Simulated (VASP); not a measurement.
The system is TbS.

```
Tb S
1.0
     0.00000    2.75800    2.75800
     2.75800    0.00000    2.75800
     2.75800    2.75800    0.00000
Tb S
1 1
Direct
  0.50000 0.50000 0.50000
  0.00000 0.00000 0.00000
```

The cell comes from a database or a generator and needn't be the stable form of this composition.

Base run:

```yaml
Program: VASP 6.6.1
Functional: r2SCAN
Potentials_or_basis: VASP PAW PBE potentials, release 64 (Tb, S)
Cutoff: 520 eV
k_mesh: 6 × 6 × 6
Occupations: gaussian, width 0.05 eV
Spin: collinear spin, twin_end start
Starting_moments: "[6.62, -0.05] μB"
Hubbard_terms: Tb f U = 4.0 eV
```

Its results: band gap on the k mesh none (metal or under the smearing width); pressure 0.0 GPa; net moment 5.95 μB per cell; site moments Tb +5.84; S -0.02 μB.

**Question.** The run is repeated on the same cell with these changes: spin from collinear spin, twin_end start to collinear spin, typed start; moments at the start from [6.62, -0.05] to [6.0, 0.0]. What comes out?

**Answer.** Band gap on the k mesh none (metal or under the smearing width); pressure 2.0 GPa; net moment 6.06 μB per cell; site moments Tb +5.89; S -0.04 μB.

Caveats: the magnetic or orbital state may not be the lowest; the PAW data sets were made with another functional, which shifts forces and pressure a little; spin-orbit coupling is left out, which moves the levels of the heavy elements.

Run times: of two timed runs behind this (r2SCAN+U single point; inputs of 2 atoms), the shorter needed 6 min of wall time and the longer 7.7 min, on one MPI rank of AMD EPYC 7R43 (Zen 3). Launch command: `mpirun -np 1 vasp_std > vasp.out`. The hosts were shared with other jobs.
